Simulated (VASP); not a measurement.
VASP inputs for GaSb (strained wurtzite)

INCAR

```
NELM = 120
ENCUT = 520
IBRION = -1
SIGMA = 0.02
LREAL = .FALSE.
EDIFF = 1E-7
NSW = 0
LCHARG = .FALSE.
LWAVE = .FALSE.
ISIF = 2
PREC = Accurate
GGA = PE
ISMEAR = -1
LASPH = .TRUE.
NBANDS = 26
```

KPOINTS

```
KPOINTS created by Atomic Simulation Environment
0
Gamma
12 12 4
0 0 0
```

KPOINTS_OPT

```
special points
7
Reciprocal
0.0000000000 0.0000000000 0.0000000000 1
0.5000000000 0.0000000000 0.0000000000 1
0.3333333333 0.3333333333 0.0000000000 1
0.0000000000 0.0000000000 0.5000000000 1
0.5000000000 0.0000000000 0.5000000000 1
0.3333333333 0.3333333333 0.5000000000 1
0.0000000000 0.0000000000 -0.1041670000 1
```

POSCAR

```
Ga Sb
 1.0000000000000000
     4.3236387970057795    0.0000000000000000    0.0000000000000000
    -2.1618193985028897    3.7443810349949946    0.0000000000000000
     0.0000000000000000    0.0000000000000000    6.9063605487000004
 Ga  Sb
   2   2
Cartesian
  0.0000000000000001  2.4962540233299961 -0.0118808156594126
  2.1618193985028897  1.2481270116649981  3.4412994586905876
  0.0000000000000001  2.4962540233299961  2.6017660214219136
  2.1618193985028897  1.2481270116649981  6.0549462957719120
```

VASP ran with the recommended PBE PAW datasets (36 valence electrons in the cell).

Problem. What does this run give?

Solution. gap between bands v and c -0.06 eV (bands overlap: a metal); least direct gap 0.00 eV; pressure 3.8 GPa; largest force 0.03 eV/Å.

Band v is the last that the valence electrons fill when counted band by band, and c is the next. Levels in eV from the top of v:

```
point    v−1      v     c   c+1
    Γ   0.00   0.00  0.01  0.29
    M  -2.37  -1.24  0.66  1.82
    K  -3.00  -2.69  1.81  4.21
    A  -0.84  -0.84  0.67  0.67
    L  -2.06  -2.06  0.84  0.84
    H  -1.62  -1.62  1.61  1.61
```

Cost: the PBE single point behind this (4 atoms in its input) took 2.2 min (wall time) on one MPI rank of Intel Xeon Platinum 8488C. Launch command: `mpirun -np 1 vasp_std`. The host was shared, so the time is rough.
